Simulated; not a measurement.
# SiB2Mo5: the cost of one run

Program: an electronic-structure code. Level of theory: DFT PBE, plane waves, PAW, scalar-relativistic, no spin polarisation. These are calculated values, not measurements.

## (1) Starting point

The cell holds 16 atoms (B4Mo10Si2): a = 6.249 Å, b = 6.051 Å, c = 7.153 Å, α = 62.84°, β = 65.81°, γ = 90.11°.

Coordinates:

```
Si Mo B
1.0
    -0.00452    6.24793    0.10320
     6.04930   -0.00452   -0.13258
     3.14401    3.02704   -5.66710
Si Mo B
2 10 4
Direct
  0.22854 0.19334 0.48785
  0.74211 0.75653 0.49210
  0.79060 0.35499 0.69772
  0.33086 0.45556 0.69565
  0.41567 0.96245 0.73989
  0.99962 0.76655 0.73095
  0.66271 0.47762 0.31710
  0.20406 0.68392 0.30074
  0.99099 0.20214 0.30075
  0.49810 0.97971 0.28570
  0.01320 0.95801 0.01362
  0.51183 0.48881 0.02999
  0.85586 0.38492 0.98830
  0.37991 0.06184 0.06525
  0.16225 0.62576 0.97838
  0.60383 0.84396 0.01771
```

## (2) Molecular dynamics

File input.yaml:

```yaml
crystal:
  lattice:
    - [-0.004523, 6.247926, 0.103196]
    - [6.049298, -0.004523, -0.132584]
    - [3.144013, 3.027035, -5.667098]
  atoms:
    - { symbol: Si, position: [0.228537, 0.193345, 0.48785] }
    - { symbol: Si, position: [0.742115, 0.756532, 0.4921] }
    - { symbol: Mo, position: [0.790604, 0.354989, 0.697722] }
    - { symbol: Mo, position: [0.330857, 0.455565, 0.695654] }
    - { symbol: Mo, position: [0.415668, 0.962452, 0.739886] }
    - { symbol: Mo, position: [0.999617, 0.766548, 0.73095] }
    - { symbol: Mo, position: [0.662706, 0.477616, 0.317103] }
    - { symbol: Mo, position: [0.20406, 0.683918, 0.300736] }
    - { symbol: Mo, position: [0.990986, 0.202145, 0.300748] }
    - { symbol: Mo, position: [0.498095, 0.979705, 0.285704] }
    - { symbol: Mo, position: [0.013196, 0.958011, 0.013623] }
    - { symbol: Mo, position: [0.511826, 0.488807, 0.02999] }
    - { symbol: B, position: [0.855855, 0.384918, 0.988297] }
    - { symbol: B, position: [0.379907, 0.061844, 0.065254] }
    - { symbol: B, position: [0.162247, 0.625758, 0.97838] }
    - { symbol: B, position: [0.603829, 0.843956, 0.017714] }
kpoints:
  mp_grid: { grid: [3, 3, 3] }
magnetization:
  spin_polarized: false
scf:
  occupations: { method: gaussian, width: 0.1 }
hamiltonian:
  pseudopotentials: { kind: paw }
  xc: pbe
basis:
  ecutwfc: 420
md:
  timestep: 1.0
  n_steps: 20
  ensemble: nvt_langevin
  temperature: 300.0
  initial_velocities: maxwell_boltzmann
  seed: 906744
```

On the command line:

```sh
$ dft run input.yaml --threads 2 --pin off --max-ram 2560MiB --backend cpu --events-out ev --progress --plain --runs-dir out
```

Q: Estimate wall time and peak memory on 2 threads of AMD EPYC 7R43 (Zen 3), shared host.

About 3.3 min, with a peak of 0.86 GiB.
